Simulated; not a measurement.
# VN: levels of theory, part 3 of 4

The task, for VN: compare levels of theory.

DFT PBE, scalar-relativistic, plane waves, PAW, and further levels as typed in the inputs.

## Step 4: Relaxing cell and atoms: PBEsol

Contents of input.yaml:

```yaml
crystal:
  lattice:
    - [0.0, 2.065, 2.065]
    - [2.065, 0.0, 2.065]
    - [2.065, 2.065, 0.0]
  atoms:
    - { symbol: V, position: [0.0, 0.0, 0.0] }
    - { symbol: "N", position: [0.5, 0.5, 0.5] }
scf:
  occupations: { method: gaussian, width: 0.1 }
output:
  forces: true
  stress: true
  eigenvalues: true
hamiltonian:
  xc: pbesol
kpoints:
  mp_grid: { grid: [16, 16, 16] }
relax:
  f_tol: 0.005
  max_steps: 60
  cell: { stress_tol: 0.02 }
```

Launch:

```bash
$ dft run input.yaml --threads 2 --pin off --max-ram 14336MiB --backend cpu --events-out ev --progress --plain --runs-dir out
```

Log:

```text
Warning: RAYON_NUM_THREADS=2 ignored (pool sized by the plan → 2); use --threads N
Engine: dft, x86_64-unknown-linux-gnu
Pseudopotentials: kind: paw
Pseudopotential: V, paw, valence charge 13, recommended cutoff 420 eV (normal), V.paw
Pseudopotential: N, paw, valence charge 5, recommended cutoff 420 eV (normal), N.paw
Functional definition: PBEsol
  exchange = pbesol_x
  correlation = pbesol_c
Crystal: 2 atoms, lattice volume = 17.611 Å³
Basis set: ecut = 420 eV, 331 PW (Γ), exchange–correlation on 40×40×40 points (8 copies of the dense FFT grid, shifted against one another)
Bands: 13, of which v1, the nominal top of the filled ones, is band 9 counted from 1 (8 counted from 0)
Symmetry: 48 space group operations
Space group: Fm-3m (ITA 225), of the structure as read, at distance tolerance 2.6e-5 Å
k-points: 145 of 4096
Non-local potential: V, projectors of the file, l = 0: 3, l = 1: 2, l = 2: 3, l = 3: 1
Non-local potential: N, projectors of the file, l = 0: 2, l = 1: 2, l = 2: 1
PAW form: soft (Blöchl's): semilocal exchange-correlation on the pseudo side does not see the compensation charge
PAW frozen core: V, regenerated for the run's functional, and the local potential with it (the file was generated under x = pbe(κ = 0.804, μ = 0.2195149727645171), c = pbe(β = 0.06672455060314922))
PAW frozen core: N, regenerated for the run's functional, and the local potential with it (the file was generated under x = pbe(κ = 0.804, μ = 0.2195149727645171), c = pbe(β = 0.06672455060314922))
PAW one-centre angular grid: V, 590 points (default); XC on 64 Gauss nodes
PAW one-centre angular grid: N, 110 points (default); XC on 64 Gauss nodes
Initial density: superposition of atomic densities (neutral atoms: chi_scale 0, normalization atom), corrected by the library's trained network
Initial wavefunctions: pseudopotential atomic-orbital guess
Functional: x = pbesol(κ = 0.804, μ = 0.12345679012345678), c = pbesol(β = 0.046)
SCF iter   1: F=—  HF=-3266.076064 eV  |F-HF|=—  |Δ(HF+E_count)|=         —  Δρ=1.36e-2  dr2=2.88e-2  ethr=1.77e-3  ⟨swp⟩=4.4  Hψ=19854  notcnv=0
automatic band count: the SCF goes on with 17 bands, as 13 were too few: the levels above may hold too much charge
preconditioner: auto → none  [metal: Δε(μ)=0.031 eV  Ē_g=14.591 eV  σ=0.100 eV  W_gap=0.17  n_scr=8 (ndim 8)  ℏωp=28.0 eV  f_vac=0.000  D(μ)=1.60/eV (n_scr^D=14)  sad-step TF]
SCF iter   2: F=—  HF=-3266.070734 eV  |F-HF|=—  |Δ(HF+E_count)|=   5.33e-3  Δρ=8.50e-3  dr2=1.30e-2  ethr=1.60e-4  ⟨swp⟩=1.9  Hψ=4105  notcnv=0
SCF iter   3: F=—  HF=-3266.067809 eV  |F-HF|=—  |Δ(HF+E_count)|=   2.92e-3  Δρ=1.19e-3  dr2=2.89e-4  ethr=7.22e-5  ⟨swp⟩=2.1  Hψ=2509  notcnv=0  defer=3
SCF iter   4: F=—  HF=-3266.067761 eV  |F-HF|=—  |Δ(HF+E_count)|=   4.86e-5  Δρ=1.27e-4  dr2=2.57e-6  ethr=1.60e-6  ⟨swp⟩=1.5  Hψ=2310  notcnv=0  defer=3
SCF iter   5: F=—  HF=-3266.067760 eV  |F-HF|=—  |Δ(HF+E_count)|=   2.46e-7  Δρ=1.02e-5  dr2=1.12e-8  ethr=1.43e-8  ⟨swp⟩=1.9  Hψ=2437  notcnv=0  defer=3
SCF iter   6: F=-3266.067760 eV  HF=-3266.067760 eV  |F-HF|=4.73e-11  |Δ(HF+E_count)|=   3.75e-9  Δρ=8.96e-7  dr2=9.68e-11  ethr=6.23e-11  ⟨swp⟩=4.3  Hψ=9498  notcnv=0
SCF 1 converged in 6 iterations: F = -3266.067760 eV  dr2 = 9.68e-11
relax step   1: F+E_penalty+E_count = -3266.06776039 eV  Δ(F+E_penalty+E_count) = +0.000e0 eV  max|allowed force component| = 5.522e-30 eV/Å  Δτ_max = 0.0000 Å  P = -13.114 GPa  Ω = 17.611 Å³  (6 SCF iters, dr2 threshold 1.00e-7 eV, accepted)
Crystal: 2 atoms, lattice volume = 17.116 Å³
Bands: 17, of which v1, the nominal top of the filled ones, is band 9 counted from 1 (8 counted from 0)
Initial density: handed on by an earlier stage of this run
Initial wavefunctions: those handed on with the density
iter 1 solved again at ethr=5.15e-5 eV; its pass at ethr=3.10e-3 eV (dr2=9.26e-3 eV) is discarded
SCF iter   1: F=—  HF=-3266.098395 eV  |F-HF|=—  |Δ(HF+E_count)|=         —  Δρ=6.99e-3  dr2=9.03e-3  ethr=5.15e-5  ⟨swp⟩=1.0  Hψ=13427  notcnv=0
preconditioner: auto → none  [metal: Δε(μ)=0.029 eV  Ē_g=14.971 eV  σ=0.100 eV  W_gap=0.16  n_scr=8 (ndim 8)  ℏωp=28.4 eV  f_vac=0.000  D(μ)=1.59/eV (n_scr^D=14)]
SCF iter   2: F=—  HF=-3266.097190 eV  |F-HF|=—  |Δ(HF+E_count)|=   1.21e-3  Δρ=3.27e-3  dr2=2.11e-3  ethr=5.02e-5  ⟨swp⟩=1.0  Hψ=2465  notcnv=0
SCF iter   3: F=—  HF=-3266.096839 eV  |F-HF|=—  |Δ(HF+E_count)|=   3.51e-4  Δρ=2.48e-4  dr2=7.23e-6  ethr=1.17e-5  ⟨swp⟩=1.0  Hψ=2465  notcnv=0
SCF iter   4: F=—  HF=-3266.096837 eV  |F-HF|=—  |Δ(HF+E_count)|=   1.75e-6  Δρ=5.99e-5  dr2=3.18e-7  ethr=4.02e-8  ⟨swp⟩=2.4  Hψ=3318  notcnv=0
iter 5 did not close the SCF: its close was put off for the readings that it lacked (scf_convergence_deferred on its scf_iter line)
SCF iter   5: F=-3266.096837 eV  HF=-3266.096837 eV  |F-HF|=2.77e-10  |Δ(HF+E_count)|=   2.40e-8  Δρ=3.56e-6  dr2=8.12e-10  ethr=1.77e-9  ⟨swp⟩=1.3  Hψ=2579  notcnv=0
SCF iter   6: F=-3266.096837 eV  HF=-3266.096837 eV  |F-HF|=1.41e-11  |Δ(HF+E_count)|=  7.38e-10  Δρ=5.73e-7  dr2=1.84e-11  ethr=4.51e-12  ⟨swp⟩=1.0  Hψ=6971  notcnv=0
SCF 2 converged in 6 iterations: F = -3266.096837 eV  dr2 = 1.84e-11
relax step   2: F+E_penalty+E_count = -3266.09683744 eV  Δ(F+E_penalty+E_count) = -2.908e-2 eV  max|allowed force component| = 4.404e-30 eV/Å  Δτ_max = 0.0000 Å  P = -4.274 GPa  Ω = 17.116 Å³  energy of the carried Pulay correction = +1.854e-3 eV  (6 SCF iters, dr2 threshold 2.00e-7 eV, accepted)
Crystal: 2 atoms, lattice volume = 16.886 Å³
iter 1 solved again at ethr=1.18e-5 eV; its pass at ethr=3.10e-3 eV (dr2=2.12e-3 eV) is discarded
SCF iter   1: F=—  HF=-3266.100964 eV  |F-HF|=—  |Δ(HF+E_count)|=         —  Δρ=3.40e-3  dr2=2.10e-3  ethr=1.18e-5  ⟨swp⟩=1.0  Hψ=12244  notcnv=0
preconditioner: auto → none  [metal: Δε(μ)=0.035 eV  Ē_g=15.115 eV  σ=0.100 eV  W_gap=0.20  n_scr=8 (ndim 8)  ℏωp=28.6 eV  f_vac=0.000  D(μ)=1.54/eV (n_scr^D=14)]
SCF iter   2: F=—  HF=-3266.100683 eV  |F-HF|=—  |Δ(HF+E_count)|=   2.82e-4  Δρ=1.60e-3  dr2=4.94e-4  ethr=1.17e-5  ⟨swp⟩=1.0  Hψ=2465  notcnv=0
SCF iter   3: F=—  HF=-3266.100600 eV  |F-HF|=—  |Δ(HF+E_count)|=   8.25e-5  Δρ=1.24e-4  dr2=1.79e-6  ethr=2.74e-6  ⟨swp⟩=1.0  Hψ=2465  notcnv=0
SCF iter   4: F=—  HF=-3266.100600 eV  |F-HF|=—  |Δ(HF+E_count)|=   1.56e-7  Δρ=2.96e-5  dr2=7.12e-8  ethr=9.95e-9  ⟨swp⟩=2.5  Hψ=3503  notcnv=0
iter 5 did not close the SCF: its close was put off for the readings that it lacked (scf_convergence_deferred on its scf_iter line)
SCF iter   5: F=-3266.100600 eV  HF=-3266.100600 eV  |F-HF|=1.31e-10  |Δ(HF+E_count)|=   4.28e-9  Δρ=1.51e-6  dr2=9.16e-11  ethr=3.95e-10  ⟨swp⟩=1.1  Hψ=2492  notcnv=0
SCF iter   6: F=-3266.100600 eV  HF=-3266.100600 eV  |F-HF|=3.64e-12  |Δ(HF+E_count)|=  1.94e-10  Δρ=2.51e-7  dr2=2.67e-12  ethr=1.00e-12  ⟨swp⟩=1.0  Hψ=6806  notcnv=0
SCF 3 converged in 6 iterations: F = -3266.100600 eV  dr2 = 2.67e-12
relax step   3: F+E_penalty+E_count = -3266.10060049 eV  Δ(F+E_penalty+E_count) = -3.763e-3 eV  max|allowed force component| = 2.892e-30 eV/Å  Δτ_max = 0.0000 Å  P = +0.300 GPa  Ω = 16.886 Å³  energy of the carried Pulay correction = +2.732e-3 eV  (6 SCF iters, dr2 threshold 2.00e-7 eV, accepted)
Crystal: 2 atoms, lattice volume = 16.901 Å³
iter 1 solved again at ethr=5.11e-8 eV; its pass at ethr=3.10e-3 eV (dr2=9.19e-6 eV) is discarded
SCF iter   1: F=—  HF=-3266.100558 eV  |F-HF|=—  |Δ(HF+E_count)|=         —  Δρ=2.25e-4  dr2=9.21e-6  ethr=5.11e-8  ⟨swp⟩=1.0  Hψ=11082  notcnv=0
preconditioner: auto → none  [metal: Δε(μ)=0.040 eV  Ē_g=15.091 eV  σ=0.100 eV  W_gap=0.22  n_scr=8 (ndim 8)  ℏωp=28.6 eV  f_vac=0.000  D(μ)=1.53/eV (n_scr^D=14)]
SCF iter   2: F=—  HF=-3266.100557 eV  |F-HF|=—  |Δ(HF+E_count)|=   1.08e-6  Δρ=1.06e-4  dr2=2.17e-6  ethr=5.11e-8  ⟨swp⟩=1.0  Hψ=2465  notcnv=0
iter 3 did not close the SCF: its close was put off for the readings that it lacked (scf_convergence_deferred on its scf_iter line)
SCF iter   3: F=-3266.100557 eV  HF=-3266.100557 eV  |F-HF|=5.69e-9  |Δ(HF+E_count)|=   3.56e-7  Δρ=8.36e-6  dr2=8.53e-9  ethr=1.21e-8  ⟨swp⟩=1.0  Hψ=2465  notcnv=0
iter 4 did not close the SCF: its close was put off for the readings that it lacked (scf_convergence_deferred on its scf_iter line)
SCF iter   4: F=-3266.100557 eV  HF=-3266.100557 eV  |F-HF|=1.36e-10  |Δ(HF+E_count)|=   2.02e-9  Δρ=1.98e-6  dr2=3.19e-10  ethr=4.74e-11  ⟨swp⟩=2.4  Hψ=3444  notcnv=0
iter 5 did not close the SCF: its close was put off for the readings that it lacked (scf_convergence_deferred on its scf_iter line)
SCF iter   5: F=-3266.100557 eV  HF=-3266.100557 eV  |F-HF|=1.82e-12  |Δ(HF+E_count)|=  2.14e-11  Δρ=9.98e-8  dr2=4.53e-13  ethr=1.77e-12  ⟨swp⟩=1.1  Hψ=2494  notcnv=0
SCF iter   6: F=-3266.100557 eV  HF=-3266.100557 eV  |F-HF|=0.00e0  |Δ(HF+E_count)|=  1.36e-12  Δρ=1.75e-8  dr2=1.58e-14  ethr=1.00e-12  ⟨swp⟩=1.0  Hψ=5510  notcnv=0
SCF 4 converged in 6 iterations: F = -3266.100557 eV  dr2 = 1.58e-14
relax step   4: F+E_penalty+E_count = -3266.10055688 eV  Δ(F+E_penalty+E_count) = +4.361e-5 eV  max|allowed force component| = 4.076e-30 eV/Å  Δτ_max = 0.0000 Å  P = -0.006 GPa  Ω = 16.901 Å³  energy of the carried Pulay correction = +2.675e-3 eV  (6 SCF iters, dr2 threshold 2.00e-7 eV, accepted)
Initial wavefunctions: pseudopotential atomic-orbital guess (no wavefunctions were taken with the density)
iter 1 solved again at ethr=7.49e-9 eV; its pass at ethr=3.10e-3 eV (dr2=1.35e-6 eV) is discarded
SCF iter   1: F=—  HF=-3266.098355 eV  |F-HF|=—  |Δ(HF+E_count)|=         —  Δρ=2.32e-4  dr2=1.40e-6  ethr=7.49e-9  ⟨swp⟩=2.3  Hψ=16352  notcnv=0
preconditioner: auto → none  [metal: Δε(μ)=0.040 eV  Ē_g=15.093 eV  σ=0.100 eV  W_gap=0.22  n_scr=8 (ndim 8)  ℏωp=28.6 eV  f_vac=0.000  D(μ)=1.53/eV (n_scr^D=14)]
SCF iter   2: F=—  HF=-3266.098356 eV  |F-HF|=—  |Δ(HF+E_count)|=   9.69e-7  Δρ=1.11e-4  dr2=2.59e-7  ethr=7.49e-9  ⟨swp⟩=1.7  Hψ=2964  notcnv=0
SCF iter   3: F=—  HF=-3266.098357 eV  |F-HF|=—  |Δ(HF+E_count)|=   4.17e-7  Δρ=8.32e-6  dr2=2.34e-9  ethr=1.44e-9  ⟨swp⟩=2.0  Hψ=3132  notcnv=0
SCF iter   4: F=—  HF=-3266.098357 eV  |F-HF|=—  |Δ(HF+E_count)|=   2.45e-9  Δρ=1.30e-6  dr2=1.50e-10  ethr=1.30e-11  ⟨swp⟩=2.6  Hψ=3784  notcnv=0
SCF iter   5: F=—  HF=-3266.098357 eV  |F-HF|=—  |Δ(HF+E_count)|=  3.73e-11  Δρ=2.07e-7  dr2=5.21e-12  ethr=1.00e-12  ⟨swp⟩=2.8  Hψ=3779  notcnv=0
SCF iter   6: F=-3266.098357 eV  HF=-3266.098357 eV  |F-HF|=4.55e-13  |Δ(HF+E_count)|=  4.55e-13  Δρ=8.48e-9  dr2=1.04e-14  ethr=1.00e-12  ⟨swp⟩=4.0  Hψ=6458  notcnv=0
SCF 5 converged in 6 iterations: F = -3266.098357 eV  dr2 = 1.04e-14
relax step   5: F+E_penalty+E_count = -3266.09835656 eV  Δ(F+E_penalty+E_count) = +2.200e-3 eV  max|allowed force component| = 2.827e-30 eV/Å  Δτ_max = 0.0000 Å  P = -0.208 GPa  Ω = 16.901 Å³  stress off target by 2.08e-1 GPa  SCF on the basis re-selected at this cell (its energy is not comparable with the rows above)  (6 SCF iters)
basis re-selected at this cell: Δ(F+E_penalty+E_count) = +2.200e-3 eV, ΔP = -0.202 GPa vs the last step (what re-selecting the basis moved, of the pressure what is left beyond the Pulay correction that the steps carried, after the strain that the cell walked since its last selection, with what the two solves' SCF thresholds leave and, on support functions, any second-order correction that the steps lacked; it is no measure of the basis error at this ecutwfc). This SCF's stress stands 2.08e-1 GPa from its target on what of the cell is left free (relax.cell.stress_tol is 2.00e-2 GPa) and its largest allowed force component is 2.83e-30 eV/Å (relax.f_tol is 5.00e-3 eV/Å): not within both, so this SCF does not close the relaxation
Crystal: 2 atoms, lattice volume = 16.891 Å³
iter 1 solved again at ethr=2.36e-8 eV; its pass at ethr=3.10e-3 eV (dr2=4.24e-6 eV) is discarded
SCF iter   1: F=—  HF=-3266.098403 eV  |F-HF|=—  |Δ(HF+E_count)|=         —  Δρ=1.53e-4  dr2=4.24e-6  ethr=2.36e-8  ⟨swp⟩=1.0  Hψ=11065  notcnv=0
preconditioner: auto → none  [metal: Δε(μ)=0.040 eV  Ē_g=15.100 eV  σ=0.100 eV  W_gap=0.22  n_scr=8 (ndim 8)  ℏωp=28.6 eV  f_vac=0.000  D(μ)=1.53/eV (n_scr^D=14)]
SCF iter   2: F=—  HF=-3266.098402 eV  |F-HF|=—  |Δ(HF+E_count)|=   5.39e-7  Δρ=7.22e-5  dr2=1.01e-6  ethr=2.36e-8  ⟨swp⟩=1.0  Hψ=2465  notcnv=0
iter 3 did not close the SCF: its close was put off for the readings that it lacked (scf_convergence_deferred on its scf_iter line)
SCF iter   3: F=-3266.098402 eV  HF=-3266.098402 eV  |F-HF|=2.30e-9  |Δ(HF+E_count)|=   1.66e-7  Δρ=5.54e-6  dr2=3.54e-9  ethr=5.59e-9  ⟨swp⟩=1.0  Hψ=2465  notcnv=0
iter 4 did not close the SCF: its close was put off for the readings that it lacked (scf_convergence_deferred on its scf_iter line)
SCF iter   4: F=-3266.098402 eV  HF=-3266.098402 eV  |F-HF|=6.18e-11  |Δ(HF+E_count)|=  8.74e-10  Δρ=1.33e-6  dr2=1.44e-10  ethr=1.97e-11  ⟨swp⟩=2.6  Hψ=3573  notcnv=0
iter 5 did not close the SCF: its close was put off for the readings that it lacked (scf_convergence_deferred on its scf_iter line)
SCF iter   5: F=-3266.098402 eV  HF=-3266.098402 eV  |F-HF|=1.36e-12  |Δ(HF+E_count)|=  1.05e-11  Δρ=6.20e-8  dr2=1.38e-13  ethr=1.00e-12  ⟨swp⟩=1.0  Hψ=2469  notcnv=0
SCF iter   6: F=-3266.098402 eV  HF=-3266.098402 eV  |F-HF|=9.09e-13  |Δ(HF+E_count)|=  4.55e-13  Δρ=1.08e-8  dr2=5.85e-15  ethr=1.00e-12  ⟨swp⟩=1.0  Hψ=5510  notcnv=0
SCF 6 converged in 6 iterations: F = -3266.098402 eV  dr2 = 5.85e-15
relax step   6: F+E_penalty+E_count = -3266.09840207 eV  Δ(F+E_penalty+E_count) = -4.551e-5 eV  max|allowed force component| = 1.972e-30 eV/Å  Δτ_max = 0.0000 Å  P = -0.001 GPa  Ω = 16.891 Å³  energy of the carried Pulay correction = +3.892e-5 eV  (6 SCF iters, dr2 threshold 1.08e-7 eV, accepted)
iter 1 solved again at ethr=2.43e-11 eV; its pass at ethr=3.10e-3 eV (dr2=4.38e-9 eV) is discarded
SCF iter   1: F=—  HF=-3266.098355 eV  |F-HF|=—  |Δ(HF+E_count)|=         —  Δρ=4.89e-6  dr2=6.89e-10  ethr=2.43e-11  ⟨swp⟩=3.2  Hψ=18080  notcnv=0
SCF iter   2: F=—  HF=-3266.098355 eV  |F-HF|=—  |Δ(HF+E_count)|=   3.01e-8  Δρ=2.24e-6  dr2=9.95e-11  ethr=3.83e-12  ⟨swp⟩=2.0  Hψ=3798  notcnv=0
iter 3 did not close the SCF: its close was put off for the readings that it lacked (scf_convergence_deferred on its scf_iter line)
SCF iter   3: F=-3266.098355 eV  HF=-3266.098355 eV  |F-HF|=1.82e-12  |Δ(HF+E_count)|=  1.59e-10  Δρ=3.17e-7  dr2=3.09e-12  ethr=1.00e-12  ⟨swp⟩=2.0  Hψ=3208  notcnv=0
iter 4 did not close the SCF: its close was put off for the readings that it lacked (scf_convergence_deferred on its scf_iter line)
SCF iter   4: F=-3266.098355 eV  HF=-3266.098355 eV  |F-HF|=9.09e-13  |Δ(HF+E_count)|=  2.73e-12  Δρ=4.35e-8  dr2=6.93e-14  ethr=1.00e-12  ⟨swp⟩=1.0  Hψ=2465  notcnv=0
iter 5 did not close the SCF: its close was put off for the readings that it lacked (scf_convergence_deferred on its scf_iter line)
SCF iter   5: F=-3266.098355 eV  HF=-3266.098355 eV  |F-HF|=4.55e-13  |Δ(HF+E_count)|=    0.00e0  Δρ=1.19e-8  dr2=8.19e-15  ethr=1.00e-12  ⟨swp⟩=1.0  Hψ=2465  notcnv=0
iter 6 did not close the SCF: its close was put off for the readings that it lacked (scf_convergence_deferred on its scf_iter line)
SCF iter   6: F=-3266.098355 eV  HF=-3266.098355 eV  |F-HF|=9.09e-13  |Δ(HF+E_count)|=  9.09e-13  Δρ=2.16e-9  dr2=3.90e-16  ethr=1.00e-12  ⟨swp⟩=1.0  Hψ=2465  notcnv=0
SCF iter   7: F=-3266.098355 eV  HF=-3266.098355 eV  |F-HF|=4.55e-13  |Δ(HF+E_count)|=  9.09e-13  Δρ=2.79e-10  dr2=7.05e-18  ethr=1.00e-12  ⟨swp⟩=1.0  Hψ=5516  notcnv=0
SCF 7 converged in 7 iterations: F = -3266.098355 eV  dr2 = 7.05e-18
relax step   7: F+E_penalty+E_count = -3266.09835461 eV  Δ(F+E_penalty+E_count) = +4.746e-5 eV  max|allowed force component| = 4.536e-30 eV/Å  Δτ_max = 0.0000 Å  P = -0.003 GPa  Ω = 16.891 Å³  stress off target by 2.83e-3 GPa  SCF on the basis re-selected at this cell (its energy is not comparable with the rows above)  (7 SCF iters)
basis re-selected at this cell: Δ(F+E_penalty+E_count) = +4.746e-5 eV, ΔP = -0.002 GPa vs the last step (what re-selecting the basis moved, of the pressure what is left beyond the Pulay correction that the steps carried, after the strain that the cell walked since its last selection, with what the two solves' SCF thresholds leave and, on support functions, any second-order correction that the steps lacked; it is no measure of the basis error at this ecutwfc). This SCF's stress stands 2.83e-3 GPa from its target on what of the cell is left free (relax.cell.stress_tol is 2.00e-2 GPa) and its largest allowed force component is 4.54e-30 eV/Å (relax.f_tol is 5.00e-3 eV/Å): within both
SCF converged after 7 iterations
Free energy (F): -3266.098355 eV
Harris-Foulkes:  -3266.098355 eV  (|F-HF|=4.55e-13)
Internal energy: -3266.090703 eV  (E = F + TS)
E sigma→0 (E₀):  -3266.094529 eV
Entropy (-TS):   -0.007652 eV (-3.826 meV/atom)
Fermi energy:    19.147188 eV
--- Per-component energies (eV) ---
  E_band       = -91.806218
  E_kinetic    = 470.888623
  E_local      = -926.914972  (includes V_loc(G=0)·N_el)
  E_nonlocal   = 0.202849
  E_hartree    = 411.510868
  E_xc         = -190.756938
  E_vxc        = -243.269927  (∫ρ·V_xc dr)
  E_paw        = -1208.442780  (= ΣΔE_a)
  E_vpaw       = -215.734891  (= ΣTr[D̂ρ^β])
  E_aug_tail   = 0.000363  (compensation charges beyond the density's cutoff)
  E_ewald      = -1822.756494
  E_core_change = 0.177778  (= ΣΔE_core)
  E_smearing   = -0.007652  (= −TS)
  E_closure    = 0.000000  (closes the sum)
  Σ components = -3266.098355   (vs F -3266.098355, Δ=0.00e0)
--- Forces (eV/Å), atoms counted from 1 ---
  atom   1  V     -0.00000000     0.00000000    -0.00000000
  atom   2  N      0.00000000    -0.00000000     0.00000000
  max |Σ_I F_I| component: 5.65e-30 eV/Å
--- Stress (GPa, compression-positive) ---
       -0.002830      -0.000000      -0.000000
       -0.000000      -0.002830      -0.000000
       -0.000000      -0.000000      -0.002830
  P = ⅓ Tr σ = -0.0028 GPa (-0.028 kbar)
--- Band table (eV; the first three rows and the last of 145) ---
  k-point 0: bands = ["-46.0339", "-19.7543", "-19.7543", "-19.7543", "0.9042", "16.8277", "16.8277", "16.8277", "17.4857", "17.4857", "17.4857", "18.6044", "18.6044", "25.4398", "33.0948", "39.2306", "39.2306"]
  k-point 1: bands = ["-46.0306", "-19.7772", "-19.7563", "-19.7563", "0.9896", "16.1922", "16.3165", "16.3165", "17.6318", "17.6318", "17.8944", "19.0983", "19.0983", "25.6479", "33.0960", "39.1423", "39.1423"]
  k-point 2: bands = ["-46.0210", "-19.8418", "-19.7620", "-19.7620", "1.2388", "15.1414", "15.4979", "15.4979", "17.8657", "17.8657", "18.3494", "20.0570", "20.0570", "26.1812", "32.9980", "38.8148", "38.8148"]
  k-point 144: bands = ["-45.9161", "-20.0951", "-20.0951", "-19.9573", "3.2558", "12.6783", "12.6783", "12.9178", "19.2675", "19.2675", "20.4448", "21.4679", "22.1430", "31.5594", "31.5594", "32.6857", "36.4222"]
--- Relaxed structure (5 steps of the walk, 5 accepted, 2 SCFs on fresh bases) ---
  F+E_penalty+E_count = -3266.09835461 eV   max|allowed force component| = 4.536e-30 eV/Å   (the final SCF, on the basis selected at the relaxed cell)
  cell:  # Å, volume = 16.8911 Å³
    - [-1.7324264911845008e-33, 2.036460320245166, 2.036460320245166]
    - [2.036460320245166, -2.0891025334871923e-33, 2.036460320245166]
    - [2.036460320245166, 2.036460320245166, -5.60490923618515e-34]
  atoms:
    - { symbol: V, position: [5.1004500645896976e-36, -4.857571490086513e-36, -4.857571490084698e-36] }
    - { symbol: N, position: [0.5, 0.5, 0.5] }
```

Wall time 6.6 s (2 threads of Intel Xeon 6975P-C (Granite Rapids), shared host); peak memory 0.41 GiB.

Relaxation path:

| step | E - E(step 1) (eV/cell) | largest force component (eV/Å) | pressure (GPa) | volume (Å³) |
| --- | --- | --- | --- | --- |
| 1 | 0.0000 | 0.0000 | -13.11 | 17.61 |
| 2 | -0.0291 | 0.0000 | -4.27 | 17.12 |
| 3 | -0.0328 | 0.0000 | 0.30 | 16.89 |
| 4 | -0.0328 | 0.0000 | -0.01 | 16.90 |
| 5 | -0.0306 | 0.0000 | -0.21 | 16.90 |
| 6 | -0.0306 | 0.0000 | 0.00 | 16.89 |
| 7 | -0.0306 | 0.0000 | 0.00 | 16.89 |

Step 1 is the start. Steps 5, 7 each repeat the geometry before them on a plane-wave basis chosen anew, so the energy can jump there without any move.

Lengths and angles in the start's conventional setting:

|  | before | after | change |
| --- | --- | --- | --- |
| a (Å) | 4.130 | 4.073 | -1.4 % |
| b (Å) | 4.130 | 4.073 | -1.4 % |
| c (Å) | 4.130 | 4.073 | -1.4 % |
| volume (Å³/atom) | 8.81 | 8.45 | -4.1 % |
| shortest distance (Å) | 2.065 | 2.036 | -1.4 % |
| space group (0.01 Å) | Fm-3m | Fm-3m | same |

The run keeps the 48 symmetry operations of the start, so it could not have lowered the symmetry.

(Part 3 of 4 ends here.)
